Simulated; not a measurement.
Method: DFT PBE, scalar-relativistic, plane waves, PAW. All cells share a 420 eV cutoff and Γ-centred k meshes spaced at most about 0.3 Å⁻¹ (about 0.25 or finer for metals, 2π included). No spin polarisation.

These are static total energies at zero pressure.

Compare these two cells of In3Cl, each relaxed at this level.

A.

```
CELL_PARAMETERS angstrom
6.62704 0.00000 0.00000
-3.31352 5.73918 0.00000
0.00000 0.00000 6.03636
ATOMIC_POSITIONS crystal
In 0.33318 0.16659 0.75000
In 0.83341 0.16659 0.75000
In 0.83341 0.66682 0.75000
In 0.66682 0.83341 0.25000
In 0.16659 0.83341 0.25000
In 0.16659 0.33318 0.25000
Cl 0.66667 0.33333 0.25000
Cl 0.33333 0.66667 0.75000
```

B.

```
CELL_PARAMETERS angstrom
4.84255 0.00000 0.00000
0.00000 4.84255 0.00000
0.00000 0.00000 4.84255
ATOMIC_POSITIONS crystal
In 0.00000 0.50000 0.50000
In 0.50000 0.00000 0.50000
In 0.50000 0.50000 0.00000
Cl 0.00000 0.00000 0.00000
```

Question: Which form is favoured at zero pressure, and by what margin per atom?

Answer: A is lower, by 21 meV/atom. A has space group P6_3/mmc (No. 194), 28.7 Å³/atom and no gap on its mesh; B has space group Pm-3m (No. 221), 28.4 Å³/atom and no gap. Counting In atoms around Cl (those within 1.25 times the shortest such distance or 1.15 times the sum of covalent radii; the shortest distance is added where it is long for a bond), A has Cl 12 from 3.3 Å and B has Cl 12 from 3.4 Å. Origin: A, reached from a Materials Project cell; B, invented. The lowest form computed isn't among them: it has space group P4/mmm (No. 123), 27.2 Å³/atom and lies 85 meV/atom below the best shown.

For metals, differences of a few meV/atom aren't resolved. Cells relaxed within their symmetry can be saddle points. Some types were kept out of the candidates beforehand, so the set may lack a known form.
